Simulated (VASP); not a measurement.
Write the native input for VASP 6.6.1 that does the following.

```yaml
Task: single point
Functional: PBE
Potentials_or_basis: VASP PAW PBE potentials, release 64 (Ca_sv, Ge_d)
Cutoff: 520 eV
k_mesh: 6 × 6 × 1
Occupations: gaussian, width 0.1 eV
Spin: no spin polarisation
Dipole_correction: yes
Further_INCAR_settings: ALGO = Fast; EDIFF = 1e-07; NBANDS = 24
```

The structure of Ca2Ge lies in POSCAR:

```
Ca2Ge
1.0
    5.4235360000      0.0000000000      0.0000000000
   -2.7117680000      4.6969200000      0.0000000000
    0.0000000000      0.0000000000     14.0000000000
Ca Ge
2 1
Direct
    0.3333333300      0.6666666700      0.5000000000
    0.6666666700      0.3333333300      0.5000000000
    0.0000000000      0.0000000000      0.5000000000
```

The cell was built by a generator and needn't be a form met in nature.

The input as run:

INCAR

```
PREC = Accurate ; ENCUT = 520
EDIFF = 1E-7 ; ISMEAR = 0
SIGMA = 0.1 ; LREAL = F
LASPH = T ; NELM = 100
ALGO = Fast ; ISIF = 2
LWAVE = F ; LCHARG = F
LDIPOL = T ; IDIPOL = 3
DIPOL = 0.5 0.5 0.500 ; GGA = PE
NBANDS = 24
```

KPOINTS

```
regular mesh
0
Gamma
  6 6 1
```

Potentials or basis: VASP PAW PBE potentials, release 64 (Ca_sv, Ge_d).

Launch:

```sh
$ cat potpaw_PBE.64/Ca_sv/POTCAR potpaw_PBE.64/Ge_d/POTCAR > POTCAR
$ mpirun -np 1 vasp_std > vasp.out
```

Results of the run:

- Band gap on the k mesh: 0.80 eV, direct

Run time: 4.4 min on 1 thread of Intel(R) Xeon(R) Platinum 8488C (Sapphire Rapids), on a shared host, peak memory 0.44 GiB.
